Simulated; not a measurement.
## A series in volume per atom on ScBi

All results are calculated. Periodic Kohn-Sham DFT of a crystal at fixed atoms; pressure and stress are positive in compression; the energy is the free energy less that of spherical unpolarised free atoms; site moments are those in the method's own spheres, positive along +z.

Cell of the first row (space group Fm-3m, No. 225):
```
CELL_PARAMETERS angstrom
0.00000 2.95430 2.95430
2.95430 0.00000 2.95430
2.95430 2.95430 0.00000
ATOMIC_POSITIONS crystal
Sc 0.00000 0.00000 0.00000
Bi 0.50000 0.50000 0.50000
```

Settings of every row: method frozen-core PAW; functional PBE; relativity scalar; k mesh 10x10x10; filling fermi-dirac; smearing width 0.05 eV; wave cutoff 420 eV; paw set soft_2.

Atom start moment: 0 on all atoms.

Limits: no spin-orbit coupling on heavy atoms; the cell comes from a prototype or a list of computed structures and needn't be the stable phase.

```csv
row,volume per atom (Å³),pressure (GPa)
1,25.786,4.061
2,26.869,1.216
3,27.417,?
4,27.966,-1.121
5,29.062,-3.014
```

Question: what pressure should row 3 give?

Worked fit of pressure. Take u = (V_r/V)^(2/3) − 1 with V_r = 27.418 Å³ an atom, which is twice the finite (Eulerian) strain; such expansions in the strain, on which the Birch-Murnaghan equation of state is built, carry the rest volume and the bulk modulus. The shown rows have u = 0.04176, 0.01358, -0.01311, -0.03808. Least squares give pressure = −0.0153 + 87.715 × u + 236.41 × u² GPa; a straight line predicts inner rows, each left out in turn, worse (root mean square 0.24 against 0.0079 GPa). The rows lie off it by 0.001, -0.003, 0.004, -0.001. The pressure vanishes at u = 0.0002, or V = 27.41 Å³ an atom, and there the bulk modulus at fixed shape and fractions is B = −V dP/dV = (2/3)(1 + u) dP/du = 58.5 GPa. The withheld row has u = 2e-05, so the fit gives −0.0153 + 87.715 × (2e-05) + 236.41 × (2e-05)² = -0.014 GPa.

The calculation gave -0.014 GPa. The fit meets it to the printed digit.

Timing: 5 timed runs behind this (inputs of 2 atoms) took 3.4 to 14 s of wall time each (median 4.3 s), on one thread (processor not recorded). Launch command: `dft run input.yaml --threads 1 --pin off --max-ram 2048MiB --backend cpu --events-out ev --progress --plain --runs-dir out`. The program was a development build.
